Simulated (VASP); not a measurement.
The system is MgBr2, a slab with vacuum.

```
Mg Br
1.0
     3.72400    0.00000    0.00000
    -1.86200    3.22508    0.00000
     0.00000    0.00000   32.00000
Mg Br
1 2
Cartesian
  0.0000 0.0000 16.0000
  0.0000 2.1501 17.6713
  0.0000 2.1501 14.3287
```

The cell was built by a generator and needn't be a form met in nature.

Base run:

- Program: VASP 6.6.1
- Functional: PBE
- Dispersion: D3(BJ)
- Potentials or basis: VASP PAW PBE potentials, release 64 (Mg, Br)
- Cutoff: 520 eV
- k mesh: 9 × 9 × 1
- Occupations: gaussian, width 0.02 eV
- Spin: no spin polarisation

Its results: band gap on the k mesh 3.82 eV, direct; largest force 0.014 eV/Å.

Question: The run is repeated on the same cell with these changes: functional from PBE to r2SCAN; dispersion from D3(BJ) to none. What comes out?

Answer: Band gap on the k mesh 4.59 eV, direct; largest force 0.087 eV/Å.

Several settings changed at once, so the effect can't be laid on one alone.

Caveats: the PAW data sets were made with another functional, which shifts forces and pressure a little (some runs).

A k mesh can miss the band edges.

Wall-clock times with 3 atoms in the input: PBE+D3(BJ) single point, 60 s; r2SCAN single point, 4.6 min. They ran on one MPI rank of Intel Xeon 6975P-C (Granite Rapids). Launch command: `mpirun -np 1 vasp_std > vasp.out`. Each time covers all that its run computed. The hosts were shared with other jobs, which can slow a run.
